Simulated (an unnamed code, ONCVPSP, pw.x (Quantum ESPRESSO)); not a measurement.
# What a changed setting does to a pw.x run (bcc W)

Potential: optimised norm-conserving Vanderbilt (ONCV), ONCVPSP 4.0.1.1 (patched build), PBE; core [Kr] 4d10 4f14, reference 5s2 5p6 5d4 6s1.75 6p0.25; waves: 5s+6s: rc 1.55 bohr, ncon 4, nbas 9, qcut 8.4 1/bohr, 2 projectors; 5p+6p: rc 1.75 bohr, ncon 3, nbas 6, qcut 8.9 1/bohr, 2 projectors; 5d: rc 2.75 bohr, ncon 3, nbas 8, qcut 5 1/bohr, 2 projectors, debl 3.6 Ha; f scattering state at 0.29 Ha: rc 2.95 bohr, ncon 5, nbas 9, qcut 3.8 1/bohr, 2 projectors, debl 3.6 Ha; local part: polynomial inside 1.00 bohr (lpopt 4, dvloc0 4 Ha); core correction: none.

The reference run (k-mesh 14³, cutoffs 70/280 Ry, Fermi–Dirac 0.01 Ry, mixing_beta 0.4, conv_thr 1e-9, no spin) gives 0.92 GPa at 16.130 Å³/atom, where all-electron LAPW gives 0.30 GPa. This run, with its own iteration cap, changes degauss to 0, a wrong or extreme entry chosen on purpose.

```
&control
  calculation='scf', prefix='x', pseudo_dir='./', outdir='./tmp', tstress=.true., disk_io='none'
/
&system
  ibrav=0, nat=1, ntyp=1, ecutwfc=70, ecutrho=280, nbnd=15,
  occupations='smearing', smearing='fd', degauss=0
/
&electrons
  conv_thr=1e-09, mixing_beta=0.4, electron_maxstep=70
/
ATOMIC_SPECIES
W 1.0 W.UPF
CELL_PARAMETERS angstrom
  -1.59168867 1.59168867 1.59168867
  1.59168867 -1.59168867 1.59168867
  1.59168867 1.59168867 -1.59168867
ATOMIC_POSITIONS crystal
W 0.0000 0.0000 0.0000
K_POINTS automatic
14 14 14 0 0 0
```

```bash
pw.x < W.scf.in > W.scf.out
```

Question: How does the run end?

Answer: It stops with "set_occupations: smearing requires a value for gaussian broadening (degauss)".

```
Error in routine  set_occupations (1):
      smearing requires a value for gaussian broadening (degauss)
```

The run took about 0.5 s on one core of a shared host (Intel(R) Xeon(R) 6975P-C, 192 threads, 756 GiB, load 73).

The version of Quantum ESPRESSO was 7.5.
